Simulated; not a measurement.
# Mg on Au(110): change of the work function, part 4 of 5

Aim: the work function of Au(110) at several coverages of Mg (hollow site), and the dipole that each adsorbate carries.

unnamed code; plane-wave DFT, PBE-D3(BJ), unnamed-code PAW (the session's first sound run).

So far, work function, upper face (eV): step 2 (the clean slab) 4.99; step 3 (21 atoms, coverage 0.25 ML, cell 2x2) 3.93; step 4 (22 atoms, coverage 0.5 ML, cell 2x2) 3.44; step 5 (6 atoms, coverage 1 ML, cell 1x1) 3.25.

### 7. The 0.25 ML cell at another level of theory, cutoff 420 eV, functional revpbe

This step: plane-wave DFT, revPBE, unnamed-code PAW (unnamed code).

System of this step: Mg/Au(110). The cell holds 21 atoms: 20 Au and 1 Mg. Cell: a = 8.160 Å, b = 5.770 Å, c = 25.318 Å, α = 90.0°, β = 90.0°, γ = 90.0°. Vacuum lies along c.

The geometry is kept and the functional is revPBE; other changes against the main runs: no dispersion term, which doesn't act on the electrons.

input.yaml reads:

```yaml
crystal:
  lattice:
    - [8.16, 0.0, 0.0]
    - [0.0, 5.7699913344, 0.0]
    - [0.0, 0.0, 25.3182457616]
  atoms:
    - { symbol: Au, position: [0.0, 0.0, 0.3554748652] }
    - { symbol: Au, position: [0.25, 0.25, 0.4124495011] }
    - { symbol: Au, position: [-0.0032595849, -0.0026931466, 0.4719175131] }
    - { symbol: Au, position: [0.25, 0.25, 0.5254703752] }
    - { symbol: Au, position: [-0.0003104303, 0.0007532111, 0.5892726463] }
    - { symbol: Au, position: [0.0, 0.5, 0.3554748652] }
    - { symbol: Au, position: [0.25, 0.75, 0.4124495011] }
    - { symbol: Au, position: [-0.0032595849, 0.5026931466, 0.4719175131] }
    - { symbol: Au, position: [0.25, 0.75, 0.53286331] }
    - { symbol: Au, position: [-0.0003104303, 0.4992467889, 0.5892726463] }
    - { symbol: Au, position: [0.5, 0.0, 0.3554748652] }
    - { symbol: Au, position: [0.75, 0.25, 0.4124495011] }
    - { symbol: Au, position: [0.5032595849, -0.0026931466, 0.4719175131] }
    - { symbol: Au, position: [0.75, 0.25, 0.5327336785] }
    - { symbol: Au, position: [0.5003104303, 0.0007532111, 0.5892726463] }
    - { symbol: Au, position: [0.5, 0.5, 0.3554748652] }
    - { symbol: Au, position: [0.75, 0.75, 0.4124495011] }
    - { symbol: Au, position: [0.5032595849, 0.5026931466, 0.4719175131] }
    - { symbol: Au, position: [0.75, 0.75, 0.5342679333] }
    - { symbol: Au, position: [0.5003104303, 0.4992467889, 0.5892726463] }
    - { symbol: Mg, position: [0.25, 0.25, 0.6320220587] }
kpoints:
  mp_grid: { grid: [4, 5, 1] }
hamiltonian:
  xc: revpbe
scf:
  occupations: { method: fermi_dirac, width: 0.1 }
  convergence: { dr2_threshold: 1.0e-08 }
efield:
  axis: 3
  dipole_correction: true
  ramp_position: 0.97
  ramp_width: 0.06
output:
  write_potential: true
  write_density: true
  volumetric_format: npy
```

Command:

```
$ dft run input.yaml --threads 4 --pin off --max-ram 12288MiB --backend cpu --events-out ev --progress --plain --runs-dir out
```

Numbers of over 12 decimals in the logs are rounded to 6 here.

The program printed:

```text
[...]
Crystal: 21 atoms, lattice volume = 1192.062 Å³
Basis set: ecut = 420 eV, 23313 PW (Γ)
Bands: 234, of which v1, the nominal top of the filled ones, is band 195 counted from 1 (194 counted from 0)
Symmetry: 4 space group operations
[...]
k-points: 9 of 20
[...]
SCF iter   1: F=—  HF=-265110.326075 eV  |F-HF|=—  |Δ(HF+E_count)|=         —  Δρ=2.35e-3  dr2=5.03e-1  ethr=1.77e-3  p=0.184 e·Å  D=2.79e-2 V/Å  ΔV_dip=-0.71 eV  dr2_dipole=1.47e-1  V_vac-E_F(+/−)=3.74/4.45 eV  ⟨swp⟩=8.7  Hψ=9168  notcnv=0  defer=132
[...]
SCF iter   9: F=-265110.342824 eV  HF=-265110.342824 eV  |F-HF|=2.35e-8  |Δ(HF+E_count)|=   1.08e-7  Δρ=4.95e-7  dr2=5.88e-9  ethr=2.56e-12  p=0.248 e·Å  D=3.77e-2 V/Å  ΔV_dip=-0.95 eV  dr2_dipole=1.20e-9  V_vac-E_F(+/−)=3.79/4.74 eV  ⟨swp⟩=18.7  Hψ=9481  notcnv=0
SCF 1 converged in 9 iterations: F = -265110.342824 eV  dr2 = 5.88e-9
[...]
SCF converged after 9 iterations
Free energy (F): -265110.342824 eV
[...]
Internal energy: -265110.053107 eV  (E = F + TS)
E sigma→0 (E₀):  -265110.197966 eV
Entropy (-TS):   -0.289717 eV (-13.796 meV/atom)
Fermi energy:    3.025330 eV
Dipole field:    D = 0.037640 V/Å  (p = 0.247966 e·Å, saw-weighted, corrected)
Work function:   Φ+ = 3.7884 eV   Φ− = 4.7414 eV
[...]
--- Band table (eV; the first three rows and the last of 9) ---
  k-point 0: bands = [... 191 lower, 2.6214, 2.9317, 2.9617, 3.0487, 3.0696, 3.4476, 3.4612, 3.6327, ... 35 higher]
  k-point 1: bands = [... 191 lower, 1.6740, 2.0762, 2.4463, 2.7287, 2.9595, 3.2507, 3.2579, 3.6123, ... 35 higher]
  k-point 2: bands = [... 191 lower, 1.6450, 1.9312, 2.1439, 2.1740, 2.7787, 2.8055, 3.5591, 3.6127, ... 35 higher]
  k-point 8: bands = [... 191 lower, 1.5045, 2.1871, 2.3592, 3.0253, 3.1852, 3.9171, 3.9237, 4.0679, ... 35 higher]
```

Run time: 2.1 min. Hardware: 4 threads of Intel Xeon Platinum 8259CL at 2.50GHz (Skylake/Cascade Lake), shared host; peak memory 5.8 GiB.

Reading the cycles: dr2 is the Hartree energy of the density residual (eV), the measure of convergence; HF is the Harris–Foulkes estimate of the energy, which meets the free energy F at convergence.

This step gave:

```yaml
energy_at_zero_smearing: -265110.1980 eV
work_function_upper_face: 3.788 eV
work_function_lower_face: 4.741 eV
dipole_along_the_normal: 0.2480 e·Å
step_between_the_vacuum_levels: -0.9530 eV
```

The work function comes to 3.79 eV, -0.14 eV from the first level.

### 8. The 0.25 ML cell at another level of theory, cutoff 900 eV, functional PBE

This step: plane-wave DFT, PBE, JTH PAW (unnamed code).

The geometry is kept and the functional is PBE; other changes against the main runs: JTH PAW files, cutoff 420 → 900 and no dispersion term, which doesn't act on the electrons.

Changes to input.yaml since step 7:

```diff
@@ -30,3 +30,4 @@
 hamiltonian:
-  xc: revpbe
+  xc: pbe
+  pseudopotentials: { kind: paw, source: jth }
 scf:
```

The program printed:

```text
Warning: <dir> the checks of this Au dataset prove no rule for summing its radial tables, as where they were carried onto another mesh than they were made on, and Gregory's rule is taken, under which a leading mesh point left out moves its sums only by what lay on the interval it spanned. That does not make them correct, and they differ from Quantum ESPRESSO's on this file; a re-export a fraction of a mesh step off can move them. hamiltonian.pseudopotentials.radial_quadrature: simpson_from_first_knot sums it by `pw.x`'s rule; on a PAW file no value gives `pw.x`'s numbers. What more to know: hamiltonian.pseudopotentials.radial_quadrature, in the input reference
Warning: <dir> the checks of this Mg dataset prove no rule for summing its radial tables, as where they were carried onto another mesh than they were made on, and Gregory's rule is taken, under which a leading mesh point left out moves its sums only by what lay on the interval it spanned. That does not make them correct, and they differ from Quantum ESPRESSO's on this file; a re-export a fraction of a mesh step off can move them. hamiltonian.pseudopotentials.radial_quadrature: simpson_from_first_knot sums it by `pw.x`'s rule; on a PAW file no value gives `pw.x`'s numbers. What more to know: hamiltonian.pseudopotentials.radial_quadrature, in the input reference
[...]
Crystal: 21 atoms, lattice volume = 1192.062 Å³
Basis set: ecut = 900 eV, 72969 PW (Γ)
Bands: 138, of which v1, the nominal top of the filled ones, is band 115 counted from 1 (114 counted from 0)
Symmetry: 4 space group operations
[...]
k-points: 9 of 20
[...]
SCF iter   1: F=—  HF=-212847.644159 eV  |F-HF|=—  |Δ(HF+E_count)|=         —  Δρ=3.24e-2  dr2=1.60e1  ethr=3.10e-3  p=0.000 e·Å  D=3.51e-10 V/Å  ΔV_dip=-0.00 eV  dr2_dipole=7.57e-2  V_vac-E_F(+/−)=4.23/4.23 eV  ⟨swp⟩=11.7  Hψ=9425  notcnv=0  defer=21
[...]
SCF iter  11: F=-212842.711438 eV  HF=-212842.711438 eV  |F-HF|=6.11e-9  |Δ(HF+E_count)|=   3.18e-7  Δρ=6.57e-7  dr2=8.07e-9  ethr=4.35e-12  p=0.254 e·Å  D=3.86e-2 V/Å  ΔV_dip=-0.98 eV  dr2_dipole=2.84e-11  V_vac-E_F(+/−)=3.93/4.91 eV  ⟨swp⟩=20.0  Hψ=7226  notcnv=0
SCF 1 converged in 11 iterations: F = -212842.711438 eV  dr2 = 8.07e-9
[...]
SCF converged after 11 iterations
Free energy (F): -212842.711438 eV
[...]
Internal energy: -212842.421161 eV  (E = F + TS)
E sigma→0 (E₀):  -212842.566300 eV
Entropy (-TS):   -0.290277 eV (-13.823 meV/atom)
Fermi energy:    1.597732 eV
Dipole field:    D = 0.038548 V/Å  (p = 0.253946 e·Å, saw-weighted, corrected)
Work function:   Φ+ = 3.9328 eV   Φ− = 4.9088 eV
[...]
--- Band table (eV; the first three rows and the last of 9) ---
  k-point 0: bands = [... 111 lower, 1.1919, 1.5112, 1.5320, 1.6174, 1.6396, 2.0286, 2.0429, 2.2086, ... 19 higher]
  k-point 1: bands = [... 111 lower, 0.2540, 0.6515, 1.0242, 1.3069, 1.5300, 1.8229, 1.8336, 2.1836, ... 19 higher]
  k-point 2: bands = [... 111 lower, 0.2260, 0.5097, 0.7224, 0.7514, 1.3543, 1.3779, 2.1271, 2.1837, ... 19 higher]
  k-point 8: bands = [... 111 lower, 0.0863, 0.7626, 0.9343, 1.5976, 1.7571, 2.4868, 2.4942, 2.6381, ... 19 higher]
```

Elapsed: 5.1 min, on 4 threads; peak memory 9.6 GiB.

Numbers from this step:

```yaml
energy_at_zero_smearing: -212842.5663 eV
work_function_upper_face: 3.933 eV
work_function_lower_face: 4.909 eV
dipole_along_the_normal: 0.2539 e·Å
step_between_the_vacuum_levels: -0.9760 eV
```

The work function comes to 3.93 eV, +0.00 eV from the first level.

### 9. The 0.25 ML cell at another level of theory, cutoff 420 eV, functional LDA

This step: plane-wave DFT, LDA, unnamed-code PAW (unnamed code).

The geometry is kept and the functional is LDA; other changes against the main runs: no dispersion term, which doesn't act on the electrons.

Changes to input.yaml since step 8:

```diff
@@ -30,4 +30,3 @@
 hamiltonian:
-  xc: pbe
-  pseudopotentials: { kind: paw, source: jth }
+  xc: lda
 scf:
```

The program printed:

```text
[...]
Crystal: 21 atoms, lattice volume = 1192.062 Å³
Basis set: ecut = 420 eV, 23313 PW (Γ)
Bands: 234, of which v1, the nominal top of the filled ones, is band 195 counted from 1 (194 counted from 0)
Symmetry: 4 space group operations
[...]
k-points: 9 of 20
[...]
k-point 0: bands = [... 191 lower, 2.0922, 2.4282, 2.4429, 2.5373, 2.5748, 2.9190, 2.9440, 3.1120, ... 35 higher]
  k-point 1: bands = [... 191 lower, 1.1989, 1.5868, 1.9333, 2.2173, 2.4474, 2.7121, 2.7524, 3.0797, ... 35 higher]
  k-point 2: bands = [... 191 lower, 1.1651, 1.4423, 1.6672, 1.6697, 2.2792, 2.3076, 3.0518, 3.0967, ... 35 higher]
  k-point 8: bands = [... 191 lower, 1.0362, 1.7008, 1.8626, 2.5212, 2.6709, 3.4013, 3.4082, 3.5539, ... 35 higher]
[key lines of the parts left out:]
SCF converged after 10 iterations
Free energy (F): -259192.914497 eV
Fermi energy:    2.517056 eV
Dipole field:    D = 0.042183 V/Å  (p = 0.277891 e·Å, saw-weighted, corrected)
Work function:   Φ+ = 4.2413 eV   Φ− = 5.3093 eV
```

Elapsed: 2.2 min, on 4 threads; peak memory 5.8 GiB.

The work function comes to 4.24 eV, +0.31 eV from the first level.

### 10. The 0.25 ML cell at another level of theory, cutoff 500 eV, functional r2SCAN

This step: plane-wave DFT, r2SCAN, unnamed-code PAW (unnamed code).

The geometry is kept and the functional is r2SCAN; other changes against the main runs: cutoff 420 → 500 and no dispersion term, which doesn't act on the electrons.

Changes to input.yaml since step 9:

```diff
@@ -30,3 +30,3 @@
 hamiltonian:
-  xc: lda
+  xc: r2scan
 scf:
```

The program printed:

```text
[...]
Crystal: 21 atoms, lattice volume = 1192.062 Å³
Basis set: ecut = 500 eV, 30261 PW (Γ), exchange–correlation on 240×180×768 points (64 copies of the dense FFT grid, shifted against one another)
Bands: 234, of which v1, the nominal top of the filled ones, is band 195 counted from 1 (194 counted from 0)
Symmetry: 4 space group operations
[...]
k-point 0: bands = [... 191 lower, 2.4809, 2.7333, 2.7917, 2.8804, 2.8925, 3.3804, 3.3968, 3.5307, ... 35 higher]
  k-point 1: bands = [... 191 lower, 1.4035, 1.8306, 2.2809, 2.5862, 2.7973, 3.0653, 3.1052, 3.5177, ... 35 higher]
  k-point 2: bands = [... 191 lower, 1.3691, 1.6885, 1.8697, 1.9451, 2.5543, 2.5948, 3.4220, 3.4529, ... 35 higher]
  k-point 8: bands = [... 191 lower, 1.1988, 1.9418, 2.1113, 2.8296, 2.9857, 3.7733, 3.7995, 3.9437, ... 35 higher]
[key lines of the parts left out:]
SCF converged after 12 iterations
Free energy (F): -265191.146047 eV
Fermi energy:    2.848104 eV
Dipole field:    D = 0.038913 V/Å  (p = 0.256348 e·Å, saw-weighted, corrected)
Work function:   Φ+ = 3.9192 eV   Φ− = 4.9044 eV
```

It took 5.1 min on 4 threads; peak memory 8.8 GiB; 19 min of CPU time.

The work function comes to 3.92 eV, -0.01 eV from the first level.

### 11. Side by side

Times are for 4 threads of Intel Xeon Platinum 8259CL at 2.50GHz (Skylake/Cascade Lake), shared host. The series side by side:

| no. | functional | work function, upper face (eV) | dipole along the normal (e·Å) | time | memory (GiB) |
| --- | --- | --- | --- | --- | --- |
| 1 | revpbe | 3.788 | 0.2480 | 2.1 min | 5.8 |
| 2 | pbe | 3.933 | 0.2539 | 5.1 min | 9.6 |
| 3 | lda | 4.241 | 0.2779 | 2.2 min | 5.8 |
| 4 | r2scan | 3.919 | 0.2563 | 5.1 min | 8.8 |

### 12. The same run with other settings: basis.xc_grid = 1

This step: plane-wave DFT, PBE-D3(BJ), unnamed-code PAW (unnamed code).

System of this step: Mg/Au(110). The cell holds 6 atoms: 5 Au and 1 Mg. Cell: a = 4.080 Å, b = 2.885 Å, c = 25.318 Å, α = 90.0°, β = 90.0°, γ = 90.0°. Vacuum lies along c.

A run with a changed input: it repeats the earlier run at 1 ML with basis.xc_grid to 1.

input.yaml reads:

```yaml
crystal:
  lattice:
    - [4.08, 0.0, 0.0]
    - [0.0, 2.8849956672, 0.0]
    - [0.0, 0.0, 25.3182457616]
  atoms:
    - { symbol: Au, position: [0.0, 0.0, 0.3554748652] }
    - { symbol: Au, position: [0.5, 0.5, 0.4124495011] }
    - { symbol: Au, position: [0.0, 0.0, 0.4712673519] }
    - { symbol: Au, position: [0.5, 0.5, 0.5323724062] }
    - { symbol: Au, position: [0.0, 0.0, 0.5857157661] }
    - { symbol: Mg, position: [0.5, 0.5, 0.6445251348] }
kpoints:
  mp_grid: { grid: [7, 10, 1] }
hamiltonian:
  xc: pbe
  dispersion: d3bj
scf:
  occupations: { method: fermi_dirac, width: 0.1 }
  convergence: { dr2_threshold: 1.0e-08 }
efield:
  axis: 3
  dipole_correction: true
  ramp_position: 0.97
  ramp_width: 0.06
relax:
  f_tol: 0.02
  max_steps: 60
  constraints: [{ sites: [0, 1] }]
output:
  bader: true
  write_potential: true
  write_density: true
  volumetric_format: npy
basis:
  xc_grid: 1
```

The program printed:

```text
[...]
Crystal: 6 atoms, lattice volume = 298.016 Å³
Basis set: ecut = 420 eV, 5813 PW (Γ)
Bands: 63, of which v1, the nominal top of the filled ones, is band 53 counted from 1 (52 counted from 0)
Symmetry: 4 space group operations
[...]
k-points: 24 of 70
[...]
SCF iter   1: F=—  HF=-67672.502894 eV  |F-HF|=—  |Δ(HF+E_count)|=         —  Δρ=2.07e-3  dr2=1.55e-1  ethr=1.77e-3  p=0.073 e·Å  D=4.41e-2 V/Å  ΔV_dip=-1.12 eV  dr2_dipole=7.76e-2  V_vac-E_F(+/−)=3.47/4.59 eV  ⟨swp⟩=9.3  Hψ=6752  notcnv=0  defer=23
[...]
SCF iter   9: F=-67672.507856 eV  HF=-67672.507856 eV  |F-HF|=1.69e-9  |Δ(HF+E_count)|=   5.24e-9  Δρ=8.69e-7  dr2=2.69e-9  ethr=9.52e-12  p=0.098 e·Å  D=5.92e-2 V/Å  ΔV_dip=-1.50 eV  dr2_dipole=3.26e-10  V_vac-E_F(+/−)=3.53/5.03 eV  ⟨swp⟩=10.1  Hψ=10194  notcnv=0
SCF 1 converged in 9 iterations: F = -67672.507856 eV  dr2 = 2.69e-9
[...]
relax step   1: F+E_penalty+E_count = -67672.50785567 eV  Δ(F+E_penalty+E_count) = +0.000e0 eV  max|allowed force component| = 1.195e0 eV/Å  Δτ_max = 0.0000 Å  (9 SCF iters, accepted)
[...]
SCF iter   9: F=-67672.723647 eV  HF=-67672.723647 eV  |F-HF|=4.99e-9  |Δ(HF+E_count)|=   2.26e-8  Δρ=8.01e-7  dr2=1.60e-9  ethr=9.52e-12  p=0.117 e·Å  D=7.12e-2 V/Å  ΔV_dip=-1.80 eV  dr2_dipole=9.77e-12  V_vac-E_F(+/−)=3.29/5.09 eV  ⟨swp⟩=10.4  Hψ=10356  notcnv=0
SCF 2 converged in 9 iterations: F = -67672.723647 eV  dr2 = 1.60e-9
relax step   2: F+E_penalty+E_count = -67672.72364700 eV  Δ(F+E_penalty+E_count) = -2.158e-1 eV  max|allowed force component| = 3.166e-1 eV/Å  Δτ_max = 0.1935 Å  (9 SCF iters, accepted)
SCF iter   1: F=—  HF=-67672.736783 eV  |F-HF|=—  |Δ(HF+E_count)|=         —  Δρ=2.84e-3  dr2=2.25e-2  ethr=3.14e-4  p=0.117 e·Å  D=7.12e-2 V/Å  ΔV_dip=-1.80 eV  dr2_dipole=2.43e-3  V_vac-E_F(+/−)=3.31/5.11 eV  ⟨swp⟩=7.1  Hψ=4677  notcnv=0  defer=48
[...]
SCF iter   8: F=-67672.732831 eV  HF=-67672.732831 eV  |F-HF|=1.27e-9  |Δ(HF+E_count)|=   2.21e-8  Δρ=9.61e-7  dr2=3.12e-9  ethr=9.52e-12  p=0.122 e·Å  D=7.40e-2 V/Å  ΔV_dip=-1.87 eV  dr2_dipole=4.14e-11  V_vac-E_F(+/−)=3.25/5.12 eV  ⟨swp⟩=10.6  Hψ=10664  notcnv=0
SCF 3 converged in 8 iterations: F = -67672.732831 eV  dr2 = 3.12e-9
relax step   3: F+E_penalty+E_count = -67672.73283150 eV  Δ(F+E_penalty+E_count) = -9.185e-3 eV  max|allowed force component| = 3.225e-1 eV/Å  Δτ_max = 0.1190 Å  (8 SCF iters, accepted)
[...]
relax step   4: F+E_penalty+E_count = -67672.74532654 eV  Δ(F+E_penalty+E_count) = -1.250e-2 eV  max|allowed force component| = 4.880e-2 eV/Å  Δτ_max = 0.0704 Å  (7 SCF iters, accepted)
SCF iter   1: F=—  HF=-67672.745606 eV  |F-HF|=—  |Δ(HF+E_count)|=         —  Δρ=3.55e-4  dr2=3.48e-4  ethr=1.17e-6  p=0.121 e·Å  D=7.35e-2 V/Å  ΔV_dip=-1.86 eV  dr2_dipole=3.51e-5  V_vac-E_F(+/−)=3.24/5.11 eV  ⟨swp⟩=3.4  Hψ=3880  notcnv=0  defer=56
[...]
SCF iter   7: F=-67672.745558 eV  HF=-67672.745558 eV  |F-HF|=4.07e-10  |Δ(HF+E_count)|=   4.85e-9  Δρ=4.15e-7  dr2=1.20e-9  ethr=9.52e-12  p=0.121 e·Å  D=7.36e-2 V/Å  ΔV_dip=-1.86 eV  dr2_dipole=2.23e-10  V_vac-E_F(+/−)=3.25/5.11 eV  ⟨swp⟩=9.4  Hψ=9483  notcnv=0
SCF 5 converged in 7 iterations: F = -67672.745558 eV  dr2 = 1.20e-9
relax step   5: F+E_penalty+E_count = -67672.74555769 eV  Δ(F+E_penalty+E_count) = -2.311e-4 eV  max|allowed force component| = 1.069e-2 eV/Å  Δτ_max = 0.0104 Å  (7 SCF iters, accepted)
[...]
SCF converged after 7 iterations
Free energy (F): -67672.745558 eV
[...]
Internal energy: -67672.689007 eV  (E = F + TS)
E sigma→0 (E₀):  -67672.717282 eV
Entropy (-TS):   -0.056551 eV (-9.425 meV/atom)
Fermi energy:    3.611072 eV
Dipole field:    D = 0.073602 V/Å  (p = 0.121218 e·Å, saw-weighted, corrected)
Work function:   Φ+ = 3.2465 eV   Φ− = 5.1100 eV
[...]
--- Forces (eV/Å), atoms counted from 1 ---
  atom   1  Au    -0.00000000     0.00000000     0.30431976
  atom   2  Au     0.00000000    -0.00000000    -0.31166939
  atom   3  Au     0.00000000     0.00000000    -0.00840645
  atom   4  Au    -0.00000000     0.00000000     0.01069167
  atom   5  Au    -0.00000000     0.00000000     0.00683253
  atom   6  Mg     0.00000000    -0.00000000    -0.00223797
  max |Σ_I F_I| component: 4.70e-4 eV/Å
--- Band table (eV; the first three rows and the last of 24) ---
  k-point 0: bands = [... 49 lower, 1.4191, 1.5851, 1.9964, 2.5557, 4.5580, 5.3625, 6.1954, 7.0767, ... 6 higher]
  k-point 1: bands = [... 49 lower, 1.5224, 1.7066, 1.8096, 2.7335, 4.7507, 5.9155, 6.4179, 7.2574, ... 6 higher]
  k-point 2: bands = [... 49 lower, 1.5677, 1.6107, 1.9410, 3.2307, 5.2833, 6.9812, 7.1242, 7.7201, ... 6 higher]
  k-point 23: bands = [... 49 lower, 3.3433, 3.5324, 4.9719, 5.4862, 5.5908, 6.6227, 7.0412, 7.2081, ... 6 higher]
--- Relaxed structure (5 steps of the walk, 5 accepted, 0 SCFs on fresh bases) ---
  F+E_penalty+E_count = -67672.74555769 eV   max|allowed force component| = 1.069e-2 eV/Å
  atoms:
    - { symbol: Au, position: [0.0, 0.0, 0.355475] }
    - { symbol: Au, position: [0.5, 0.500000, 0.412450] }
    - { symbol: Au, position: [-8.587179994767373e-19, 0, 0.473760] }
    - { symbol: Au, position: [0.5, 0.500000, 0.529433] }
    - { symbol: Au, position: [-3.649210410426269e-18, 0, 0.596309] }
    - { symbol: Mg, position: [0.5, 0.500000, 0.638513] }
--- Bader charges: 6 sites ---
  site symbol  charge [e]  shift [e]
     0     Au     -0.0415     0.0000
     1     Au      0.0190     0.0000
     2     Au      0.0081     0.0000
     3     Au     -0.1708     0.0000
     4     Au     -1.1812     0.0004
     5     Mg      1.3665     0.0005
  estimated error of the sums over rays = 3.5e-4 e
```

It took 67 s on 4 threads; peak memory 0.9 GiB; 4.2 min of CPU time.

Relaxation path:

| step | energy less that of the first step (eV) | largest force component (eV/Å) |
| --- | --- | --- |
| 1 | 0.0000 | 1.1947 |
| 2 | -0.2158 | 0.3166 |
| 3 | -0.2250 | 0.3225 |
| 4 | -0.2375 | 0.0488 |
| 5 | -0.2377 | 0.0107 |

Forces are held to the 4 operations that the run works with; a distortion that breaks them can't arise in this run.

The atoms that moved most (Å):

| atom | dx | dy | dz | length |
| --- | --- | --- | --- | --- |
| Au5 | 0.000 | 0.000 | 0.268 | 0.268 |
| Mg6 | 0.000 | 0.000 | -0.152 | 0.152 |
| Au4 | 0.000 | 0.000 | -0.074 | 0.074 |
| Au3 | 0.000 | 0.000 | 0.063 | 0.063 |

Final coordinates:

```xyz
6
Lattice="4.0800 0.0000 0.0000 0.0000 2.8850 0.0000 0.0000 0.0000 25.3182" Properties=species:S:1:pos:R:3
Au    0.0000    0.0000    9.0000
Au    2.0400    1.4425   10.4425
Au    0.0000    0.0000   11.9948
Au    2.0400    1.4425   13.4043
Au    0.0000    0.0000   15.0975
Mg    2.0400    1.4425   16.1660
```

Numbers from this step:

* energy at zero smearing: -67672.7173 eV
* work function, upper face: 3.247 eV
* work function, lower face: 5.110 eV
* dipole along the normal: 0.1212 e·Å
* step between the vacuum levels: -1.863 eV

| quantity | this run | earlier run | difference |
| --- | --- | --- | --- |
| work function, upper face (eV) | 3.247 | 3.246 | 1.1e-4 |
| work function, lower face (eV) | 5.110 | 5.110 | -3.2e-5 |
| dipole along the normal (e·Å) | 0.1212 | 0.1212 | -9.0e-6 |

Nothing in the table moves by 0.01 in its unit (for the dipole 0.5 % and 5e-5 e·Å).

(Continued in part 5 of 5.)

[Logs are printed without paths, hosts, clocks, repeated set-up lines and the standing remarks that a program may print on its own settings, such as how far it seeks lower states.]

[Hosts, paths, dates, database ids (printed as entryN), source tags and the programs' standing remarks are cut or masked in the printed files.]

[Maps of the electrostatic potential energy from the unnamed code leave out the sawtooth potential of an applied field or a dipole correction, so their vacuum need not be flat; planar profiles and work functions include it.]
